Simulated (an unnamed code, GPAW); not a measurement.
# TePtSe with GLLB-SC from a Python script

These are simulated results from GPAW 26.7.0, not measurements. The cell was built from a prototype and was relaxed with r2SCAN in plane waves (unnamed code). It may be hypothetical. It is a single sheet, repeated along a and b, with vacuum along c. All runs are without spin polarisation.

In-plane lattice: a = 3.850 Å, b = 3.850 Å, γ = 120.0°; thickness between the outer nuclei 2.71 Å. Pt is surrounded by 3 Se at 2.58 Å and 3 Te at 2.63 Å; Se is surrounded by 3 Pt at 2.58 Å; Te is surrounded by 3 Pt at 2.63 Å.

GLLB-SC is a model potential. Its fundamental gap is the Kohn-Sham gap plus a derivative discontinuity, which the script evaluates at the band edges among the listed k points. Its total energy isn't variational and serves nothing here.

run.py reads:

```python
import json
from ase import Atoms
from gpaw import GPAW, PW, FermiDirac

atoms = Atoms(['Pt', 'Se', 'Te'],
              cell=[[3.85019576, 0.0, 0.0], [-1.92509788, 3.33436734, 0.0], [0.0, 0.0, 30.29432541]],
              scaled_positions=[[0.0, 0.0, 0.298288654], [0.333333333, 0.666666667, 0.341269073], [0.666666667, 0.333333333, 0.251698297]],
              pbc=True)
calc = GPAW(mode=PW(400), xc='GLLBSC', kpts={'size': (6, 6, 1), 'gamma': True},
            occupations=FermiDirac(0.02), maxiter=100, legacy_gpaw=True, txt='gpaw.txt')
atoms.calc = calc
res = {'energy': atoms.get_potential_energy(force_consistent=True)}
res['electrons'] = calc.get_number_of_electrons()
res['k'] = calc.get_ibz_k_points().tolist()
res['levels'] = [calc.get_eigenvalues(kpt=i).tolist() for i in range(len(res['k']))]
points = [[0.0, 0.0, 0.0], [0.5, 0.0, 0.0], [0.333333, 0.333333, 0.0], [0.270833, 0.270833, 0.0], [0.2, 0.0, 0.0]]
bands = calc.fixed_density(kpts=points, symmetry='off', nbands=round(res['electrons']) // 2 + 6, convergence={'bands': -2}, txt='bands.txt')
res['points'] = [bands.get_eigenvalues(kpt=i).tolist() for i in range(len(points))]
homo, lumo = bands.get_homo_lumo()
potential = calc.hamiltonian.xc.response.calculate_discontinuity_potential(homo, lumo)
res['discontinuity'] = bands.hamiltonian.xc.response.calculate_discontinuity(potential)
json.dump(res, open('results.json', 'w'))
print('free energy (eV):', round(res['energy'], 5))
```

Command: `python run.py`.

The log gpaw.txt, trimmed of paths, versions and times, then the last line on the terminal. An iter line gives the energy in eV and the logarithms of the changes of orbitals (plane waves alone) and density (c: converged):

```
___ ___ ___ _ _ _
 |   |   |_  | | | |

 | | | | | . | | | |

 |__ |  _|___|_____|  26.7.0
 |___|_|

Input parameters:
  kpts: {gamma: True,
         size: (6, 6, 1)}
  maxiter: 100
  mode: {ecut: 400.0,
         name: pw}
  occupations: {fixmagmom: False,
                name: fermi-dirac,
                width: 0.02}
  xc: GLLBSC

System changes: positions, numbers, cell, pbc, initial_charges, initial_magmoms

Initialize ...

species:
  Pt:
    name:    Platinum
    Z:       78.0
    valence: 16
    core:    62
    charge:  0.0  # [|e|]
    compensation charges:
      type: gauss
      rc: 0.41  # [Å]
      lmax: 2
    cutoffs:
      filter: 2.26  # [Å]
      core: 2.26  # [Å]
    projectors
    | kind |    occ | energy [eV] | rcut [Å] |

    |------|--------|-------------|----------|

    |   6s |  1.000 |      -8.677 |    1.307 |

    |   5p |  6.000 |     -58.996 |    1.371 |

    |   6p |  0.000 |      -2.754 |    1.371 |

    |   5d |  9.000 |      -9.406 |    1.307 |

    |    s |        |      18.535 |    1.307 |

    |    d |        |      17.806 |    1.307 |

    Using partial waves for Pt as LCAO basis

  Se:
    name:    Selenium
    Z:       34.0
    valence: 6
    core:    28
    charge:  0.0  # [|e|]
    compensation charges:
      type: gauss
      rc: 0.27  # [Å]
      lmax: 2
    cutoffs:
      filter: 1.77  # [Å]
      core: 2.61  # [Å]
    projectors
    | kind |    occ | energy [eV] | rcut [Å] |

    |------|--------|-------------|----------|

    |   4s |  2.000 |     -19.929 |    0.847 |

    |   4p |  4.000 |      -9.440 |    1.005 |

    |    s |        |       7.282 |    0.847 |

    |    p |        |      17.771 |    1.005 |

    |    d |        |       0.000 |    0.847 |

    Using partial waves for Se as LCAO basis

  Te:
    name:    Tellurium
    Z:       52.0
    valence: 6
    core:    46
    charge:  0.0  # [|e|]
    compensation charges:
      type: gauss
      rc: 0.36  # [Å]
      lmax: 2
    cutoffs:
      filter: 2.09  # [Å]
      core: 3.17  # [Å]
    projectors
    | kind |    occ | energy [eV] | rcut [Å] |

    |------|--------|-------------|----------|

    |   5s |  2.000 |     -17.259 |    1.180 |

    |   5p |  4.000 |      -8.515 |    1.196 |

    |    s |        |       9.952 |    1.180 |

    |    p |        |      18.697 |    1.196 |

    |    d |        |       0.000 |    1.238 |

    Using partial waves for Te as LCAO basis

Reference energy: -751007.971820  # eV

Spin-paired calculation

Convergence criteria:
 Maximum [total energy] change in last 3 cyles: 0.0005 eV / valence electron
 Maximum integral of absolute [dens]ity change: 0.0001 electrons / valence electron
 Maximum integral of absolute [eigenst]ate change: 4e-08 eV^2 / valence electron
 Maximum number of scf [iter]ations: 100
 (Square brackets indicate name in SCF output, whereas a 'c' in
 the SCF output indicates the quantity has converged.)

Symmetries present (total): 2

  ( 1  0  0)  (-1  0  0)
  ( 0  1  0)  ( 1  1  0)
  ( 0  0  1)  ( 0  0  1)

36 k-points: 6 x 6 x 1 Monkhorst-Pack grid + [1/12,1/12,0.000000]
13 k-points in the irreducible part of the Brillouin zone
       k-points in crystal coordinates                weights
   0:     0.00000000    0.00000000    0.00000000          1/36
   1:     0.00000000    0.16666667    0.00000000          2/36
   2:     0.00000000    0.33333333    0.00000000          2/36
   3:     0.00000000    0.50000000    0.00000000          1/36
   4:     0.16666667    0.00000000    0.00000000          4/36
   5:     0.16666667    0.16666667    0.00000000          4/36
   6:     0.16666667    0.50000000    0.00000000          4/36
   7:     0.33333333   -0.16666667    0.00000000          2/36
   8:     0.33333333    0.00000000    0.00000000          4/36
   9:     0.33333333    0.33333333    0.00000000          2/36
          ...
  12:     0.50000000    0.50000000    0.00000000          2/36

Wave functions: Plane wave expansion
  Cutoff energy: 400.000 eV
  Number of coefficients (min, max): 7008, 7095
  Pulay-stress correction: 0.000000 eV/Ang^3 (de/decut=0.000000)
  Using FFTW library
  ScaLapack parameters: grid=1x1, blocksize=None
  Wavefunction extrapolation:
    Improved wavefunction reuse through dual PAW basis

Occupation numbers: Fermi-Dirac:
  width: 0.0200  # eV

Eigensolver
   Davidson(niter=2)

Densities:
  Coarse grid: 18*18*140 grid
  Fine grid: 36*36*280 grid
  Total Charge: 0.000000

Density mixing:
  Method: separate
  Backend: msr1
  Linear mixing parameter: 0.05
  old densities: 10
  Width of damping distribution: 1.1
  Damping of long wavelength oscillations: 20

Hamiltonian:
  XC and Coulomb potentials evaluated on a 36*36*280 grid
  Using the GLLBSC Exchange-Correlation functional
  External potential:
    NoExternalPotential

XC parameters: GLLBSC functional being used consists of
  -----------------------------------------------------------------------
  | Weight | Module     | Description                                   |

  -----------------------------------------------------------------------
  |  1.000 | SCREENING  | GGA_X_PBE_SOL with 2 nearest neighbor stencil |

  |  1.000 | RESPONSE   | eps=0.0500 eV                                 |

  |  1.000 | XC         | GGA_C_PBE_SOL with 2 nearest neighbor stencil |

  -----------------------------------------------------------------------

Total number of cores used: 1

Number of atoms: 3
Number of atomic orbitals: 20
Number of bands in calculation: 20
Number of valence electrons: 28
Bands to converge: occupied

... initialized

Initializing position-dependent things.

Density initialized from atomic densities
Creating initial wave functions:
  20 bands from LCAO basis set
Positions:
   0 Pt     0.000000    0.000000    9.036454    ( 0.0000,  0.0000,  0.0000)
   1 Se    -0.000000    2.222912   10.338516    ( 0.0000,  0.0000,  0.0000)
   2 Te     1.925098    1.111456    7.625030    ( 0.0000,  0.0000,  0.0000)

Unit cell:
           periodic     x           y           z      points  spacing
  1. axis:    yes    3.850196    0.000000    0.000000    18     0.1852
  2. axis:    yes   -1.925098    3.334367    0.000000    18     0.1852
  3. axis:    yes    0.000000    0.000000   30.294325   140     0.2164

  Lengths:   3.850196   3.850196  30.294325
  Angles:   90.000000  90.000000 120.000000

Effective grid spacing dv^(1/3) = 0.2047

iter:   1   -16.664030
iter:   2   -16.471980   -0.64  -1.22
iter:   3   -15.917971   -1.41  -1.25
iter:   4   -16.055706   -1.26  -1.49
iter:   5   -15.579632   -1.55  -1.40
iter:   6   -15.582352   -1.84  -1.68
iter:   7   -15.496274   -2.25  -1.78
iter:   8   -15.549720   -2.61  -2.06
iter:   9   -15.573836   -2.98  -2.41
iter:  10   -15.583253   -3.36  -3.05
iter:  11   -15.599164   -3.62  -3.20
iter:  12   -15.586803   -3.87  -3.12
iter:  13   -15.593067c  -4.16  -3.47
iter:  14   -15.591069c  -4.44  -3.64
iter:  15   -15.586124c  -4.74  -3.76
iter:  16   -15.596328c  -4.91  -3.69
iter:  17   -15.596911c  -5.17  -4.21c
iter:  18   -15.597718c  -5.42  -4.34c
iter:  19   -15.599486c  -5.65  -4.55c
iter:  20   -15.598874c  -5.89  -4.62c
iter:  21   -15.598940c  -6.11  -5.31c
iter:  22   -15.598957c  -6.32  -5.55c
iter:  23   -15.599039c  -6.54  -5.66c
iter:  24   -15.599089c  -6.75  -5.99c
iter:  25   -15.599040c  -6.96  -5.91c
iter:  26   -15.599046c  -7.17  -6.15c
iter:  27   -15.599111c  -7.37  -6.30c
iter:  28   -15.599044c  -7.58c -6.22c

Converged after 28 iterations.

Energy contributions relative to reference atoms: (reference = -751007.971820)

Kinetic:        +62.143078
Potential:      -60.430169
External:        +0.000000
XC:             -16.246339
Entropy (-ST):   -0.000000
Local:           -1.065614
SIC:             +0.000000
--------------------------
Free energy:    -15.599044
Extrapolated:   -15.599044

GLLBSC response reference energy: -3.74218 eV (from HOMO)

Showing only first 2 kpts
 Kpt  Band  Eigenvalues  Occupancy
  0    12     -3.74222    2.00000
  0    13     -3.74219    2.00000
  0    14     -1.09881    0.00000
  0    15     -1.09873    0.00000

  1    12     -4.02383    2.00000
  1    13     -3.97840    2.00000
  1    14     -2.47091    0.00000
  1    15     -1.42191    0.00000

Fermi level: -3.24653

Gap: 0.931 eV
Transition (v -> c):
  (s=0, k=0, n=13, [0.00, 0.00, 0.00]) -> (s=0, k=9, n=14, [0.33, 0.33, 0.00])
Direct/indirect transitions are different
Direct gap: 1.507 eV
Transition at: (s=0, k=4, n=13, [0.17, 0.00, 0.00])

free energy (eV): -15.59904
```

The gap in the log is over the mesh alone; results.json adds the listed points. GLLB-SC gives a gap of 1.33 eV (0.930 eV Kohn-Sham over the listed points plus 0.397 eV discontinuity). On the same cell, plane-wave PBE (unnamed code, 12×12×1 k points and the special points) gives a gap of 1.00 eV and r2SCAN a gap of 1.16 eV; on shared hosts these took about 33 and 81 core-seconds on the 3-atom cell. Spin-orbit coupling, left out in all these runs, can cut or reorder the gap by tenths of an eV, up to about 1 eV with Pb or Bi.

No spin-orbit coupling is included; it can move band edges with weight on the heavy atoms by tenths of an eV.
